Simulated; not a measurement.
The cell was built from the fluorite type and relaxed in the same program, and has space group Fm-3m; it needn't be a known or the stable phase.

A run of the program printed the following.

```
hamiltonian.pseudopotentials.datasets: crystal makes datasets for this crystal and solves the spheres of its atoms anew in each pass: cutoff 260.0 eV, the density's 1040.0 eV; for an error of 0.50 meV an atom under PBE, 1.5 meV for the cell; an energy difference from a run of another recipe may be off by several times the error for the cell, under r2SCAN by more, where some 0.1 meV an atom stays at smaller errors; S in spheres of 1.312 Å, 6 of its electrons in bands; Au in spheres of 1.376 Å, 11 of its electrons in bands, 8 on its site; only band paths and densities of states list, in semicore columns, the levels of the semicore shells that are solved separately: 5s of Au, 5p of Au
Au: output.efg is read without spin–orbit coupling, which moves field gradients at and beside such atoms by some per cent and up to a factor of two; PAW files take it under magnetization.noncollinear and magnetization.spin_orbit
Engine: dft
Pseudopotentials: kind: all_electron
Pseudopotential: S, paw, valence charge 6, recommended cutoff 260 eV (normal), Koelling and Harmon's equation, gaussian nucleus
Pseudopotential: Au, paw, valence charge 19, recommended cutoff 260 eV (normal), Koelling and Harmon's equation, gaussian nucleus
Functional definition: PBE
  parameter kappa = 0.804
  parameter beta = 0.06672455060314922
  exchange = pbe_x(kappa = kappa, mu = beta*pi^2/3)
  correlation = pbe_c(beta = beta)
Crystal: 3 atoms, lattice volume = 60.079 Å³
Basis set: ecut = 260 eV, 537 PW (Γ), exchange–correlation on 48×48×48 points (8 copies of the dense FFT grid, shifted against one another)
Bands: 18, of which v1, the nominal top of the filled ones, is band 14 counted from 1 (13 counted from 0)
Symmetry: 48 space group operations
Space group: Fm-3m (ITA 225), of the structure as read, at distance tolerance 3.9e-5 Å
k-points: 84 of 2197
Non-local potential: S, projectors of the file, l = 0: 1, l = 1: 1, l = 2: 2
Non-local potential: Au, projectors of the file, l = 0: 1, l = 1: 1, l = 2: 2
PAW form: soft (Blöchl's): semilocal exchange-correlation on the pseudo side does not see the compensation charge
PAW one-centre angular grid: S, 110 points (default); XC on its mesh's 1973 points in the sphere
PAW one-centre angular grid: Au, 590 points (default); XC on its mesh's 1815 points in the sphere
Initial density: superposition of atomic densities (neutral atoms: chi_scale 0, normalization atom)
Initial wavefunctions: pseudopotential atomic-orbital guess
Functional: x = pbe(κ = 0.804, μ = 0.2195149727645171), c = pbe(β = 0.06672455060314922)
iter 1 solved again at ethr=8.38e-3 eV; its pass at ethr=1.00e-1 eV (dr2=2.35e0 eV) is discarded
SCF iter   1: F=—  HF=-1045311.731695 eV  |F-HF|=—  |Δ(HF+E_count)|=         —  Δρ=5.26e-2  dr2=2.45e0  ethr=8.38e-3  ⟨swp⟩=2.3  Hψ=7831  notcnv=1
preconditioner: auto → LDOS  [metal: Δε(μ)=0.005 eV  Ē_g=7.619 eV  σ=0.050 eV  W_gap=0.03  n_scr=14 (ndim 8)  ℏωp=25.3 eV  f_vac=0.015  D(μ)=2.78/eV (n_scr^D=26)  β→1.0]
SCF iter   2: F=—  HF=-1045311.384801 eV  |F-HF|=—  |Δ(HF+E_count)|=   3.47e-1  Δρ=2.53e-2  dr2=8.22e-1  ethr=8.38e-3  ⟨swp⟩=2.0  Hψ=3025  notcnv=0  defer=1
SCF iter   3: F=—  HF=-1045311.221903 eV  |F-HF|=—  |Δ(HF+E_count)|=   1.63e-1  Δρ=1.20e-2  dr2=1.35e-1  ethr=2.94e-3  ⟨swp⟩=2.8  Hψ=3144  notcnv=0
iter 4 solved again at ethr=2.11e-5 eV; its pass at ethr=4.84e-4 eV (dr2=5.92e-3 eV) is discarded
SCF iter   4: F=—  HF=-1045311.197193 eV  |F-HF|=—  |Δ(HF+E_count)|=   2.47e-2  Δρ=3.29e-3  dr2=5.91e-3  ethr=2.11e-5  ⟨swp⟩=2.0  Hψ=7219  notcnv=0  defer=2
SCF iter   5: F=—  HF=-1045311.194971 eV  |F-HF|=—  |Δ(HF+E_count)|=   2.22e-3  Δρ=1.65e-3  dr2=1.53e-3  ethr=2.11e-5  ⟨swp⟩=3.0  Hψ=4026  notcnv=0  defer=1
SCF iter   6: F=—  HF=-1045311.194454 eV  |F-HF|=—  |Δ(HF+E_count)|=   5.16e-4  Δρ=5.00e-4  dr2=1.46e-4  ethr=5.48e-6  ⟨swp⟩=2.1  Hψ=3227  notcnv=0  defer=1
SCF iter   7: F=—  HF=-1045311.194410 eV  |F-HF|=—  |Δ(HF+E_count)|=   4.48e-5  Δρ=1.38e-4  dr2=1.13e-5  ethr=5.23e-7  ⟨swp⟩=3.0  Hψ=2995  notcnv=0  defer=1
SCF iter   8: F=—  HF=-1045311.194381 eV  |F-HF|=—  |Δ(HF+E_count)|=   2.84e-5  Δρ=2.44e-5  dr2=3.52e-7  ethr=4.05e-8  ⟨swp⟩=3.0  Hψ=3328  notcnv=0  defer=1
SCF iter   9: F=-1045311.194381 eV  HF=-1045311.194381 eV  |F-HF|=4.42e-9  |Δ(HF+E_count)|=   8.82e-8  Δρ=2.96e-6  dr2=6.00e-9  ethr=1.26e-9  ⟨swp⟩=3.0  Hψ=3405  notcnv=0
SCF 1 converged in 9 iterations: F = -1045311.194378 eV  dr2 = 6.00e-9
  Residual-converged pass: ⟨swp⟩=3.3  Hψ=3370  notcnv=0  max |occ|·‖R‖ = 6.4e-6 eV (tolerance 6.5e-6 eV)  dr2=5.91e-9  dr2_onsite=2.32e-9  max |Δocc| = 1.0e-9
  greatest PAW one-centre occupation: 0.882 electrons in one spin orbital (limit 2), on the Au atom at site 2 (counted from 0), in its partial waves of l = 2
NSCF: frozen V_eff on 57 k-points
SCF converged after 9 iterations
Free energy (F): -1045311.194378 eV
Harris-Foulkes:  -1045311.194378 eV  (|F-HF|=4.42e-9)
Internal energy: -1045311.182207 eV  (E = F + TS)
E sigma→0 (E₀):  -1045311.188292 eV
Entropy (-TS):   -0.012171 eV (-4.057 meV/atom)
Past the cutoff: the bands carry plane waves up to 1.75 times it, of which those up to 1.5 times it add -0.000240 eV an atom, each by itself; the spheres take 0.000332 eV an atom off the energy for waves past 1.75 times it
By the cutoff:   a pressure is off by up to 0.008 GPa (1.2 times the spheres' own share and the shells' term, over an atom's volume, and 0.004 GPa: a bound that held against runs at twice the plane waves)
Past the cutoffs: a stress includes 0.0019 GPa for waves and charges beyond them, in addition to the slope of what the spheres take
In the spheres:  the bands' charges fall short by 4.4e-8 e at most (sound up to 1e-3), those of shells solved beside the bands by 3.9e-7 e (sound up to 5e-4)
Fermi energy:    16.171249 eV
--- Per-component energies (eV) ---
  The terms above E_closure are by the made datasets' own strengths, without shells solved beside the bands.
--- Forces (eV/Å), atoms counted from 1 ---
  atom   1  S     -0.00000000    -0.00000000    -0.00000000
  atom   2  Au    -0.00000000    -0.00000000    -0.00000000
  atom   3  Au     0.00000000    -0.00000000     0.00000000
  max |Σ_I F_I| component: 1.85e-17 eV/Å
--- Stress (GPa, compression-positive) ---
        0.011022       0.000000       0.000000
        0.000000       0.011022      -0.000000
       -0.000000       0.000000       0.011022
  P = ⅓ Tr σ = 0.0110 GPa (0.110 kbar)
  It holds what live shells' own plane waves past their cutoff add
--- PAW observables at the nuclei: V_zz in 10²¹ V/m², potentials from the cell's mean, atoms counted from 1 ---
  atom   1  S  V_zz =    +0.000000   η = 0.0000   by run symmetry: forbidden
            electrostatic potential = -1639.326669 V   contact ρ = 19796.258034 e/Å³
  atom   2  Au V_zz =    +0.000000   η = 0.0000   by run symmetry: forbidden
            electrostatic potential = -16454.613285 V   contact ρ = 13070625.836749 e/Å³
  atom   3  Au V_zz =    -0.000000   η = 0.0000   by run symmetry: forbidden
            electrostatic potential = -16454.613285 V   contact ρ = 13070625.836749 e/Å³
--- Band table (eV; the first three rows and the last of 84) ---
  k-point 0: bands = ["1.9680", "9.9334", "9.9334", "9.9334", "11.2008", "11.2008", "13.3695", "13.4720", "13.4720", "13.4720", "14.3316", "14.3316", "16.3296", "16.3296", "16.3296", "20.0538"]
  k-point 1: bands = ["1.9942", "9.8897", "9.9575", "9.9575", "11.2348", "11.2348", "13.4035", "13.4381", "13.4381", "13.4773", "14.2543", "14.2543", "16.2659", "16.2939", "16.2939", "19.4353"]
  k-point 2: bands = ["2.0676", "9.7899", "10.0274", "10.0274", "11.3359", "11.3359", "13.2391", "13.3369", "13.3369", "13.7187", "14.0403", "14.0403", "15.9895", "16.2156", "16.2156", "18.8080"]
  k-point 83: bands = ["2.5981", "9.6774", "9.9308", "10.9659", "11.8599", "11.9003", "12.4871", "12.7866", "12.7911", "13.0314", "13.1544", "13.2667", "14.5925", "14.6041", "19.0804", "19.1154"]
```

The cell and starting positions:

```
CELL_PARAMETERS angstrom
0.00000 3.10860 3.10860
3.10860 0.00000 3.10860
3.10860 3.10860 0.00000
ATOMIC_POSITIONS crystal
S 0.00000 0.00000 0.00000
Au 0.25000 0.25000 0.25000
Au 0.75000 0.75000 0.75000
```

Parts of the input that the log doesn't repeat:

```yaml
  band_path:
    path:
      - [0.0, 0.0, 0.0]
      - [0.5, 0.0, 0.5]
      - [0.625, 0.25, 0.625]
      - [0.375, 0.375, 0.75]
      - [0.0, 0.0, 0.0]
      - [0.5, 0.5, 0.5]
      - [0.5, 0.25, 0.75]
      - [0.5, 0.0, 0.5]
    npoints: 8
output:
  forces: true
  stress: true
  eigenvalues: true
  efg: { contact_densities: true }
```

Question: Write the input that produced this log.

Answer: 
```yaml
crystal:
  lattice:
    - [0.0, 3.10860099, 3.10860099]
    - [3.10860099, 0.0, 3.10860099]
    - [3.10860099, 3.10860099, 0.0]
  atoms:
    - { symbol: S, position: [0.0, 0.0, 0.0] }
    - { symbol: Au, position: [0.25, 0.25, 0.25] }
    - { symbol: Au, position: [0.75, 0.75, 0.75] }
kpoints:
  mp_grid: { grid: [13, 13, 13] }
  band_path:
    path:
      - [0.0, 0.0, 0.0]
      - [0.5, 0.0, 0.5]
      - [0.625, 0.25, 0.625]
      - [0.375, 0.375, 0.75]
      - [0.0, 0.0, 0.0]
      - [0.5, 0.5, 0.5]
      - [0.5, 0.25, 0.75]
      - [0.5, 0.0, 0.5]
    npoints: 8
scf:
  occupations: { method: fermi_dirac, width: 0.05 }
hamiltonian:
  xc: pbe
  pseudopotentials: { kind: all_electron, datasets: crystal }
output:
  forces: true
  stress: true
  eigenvalues: true
  efg: { contact_densities: true }
```
This is the input that was run; digits and keys that the log doesn't show could differ in an equivalent one.

The run behind this (3 atoms in its input) took 21 s on one thread (processor not recorded). The program was a development build.
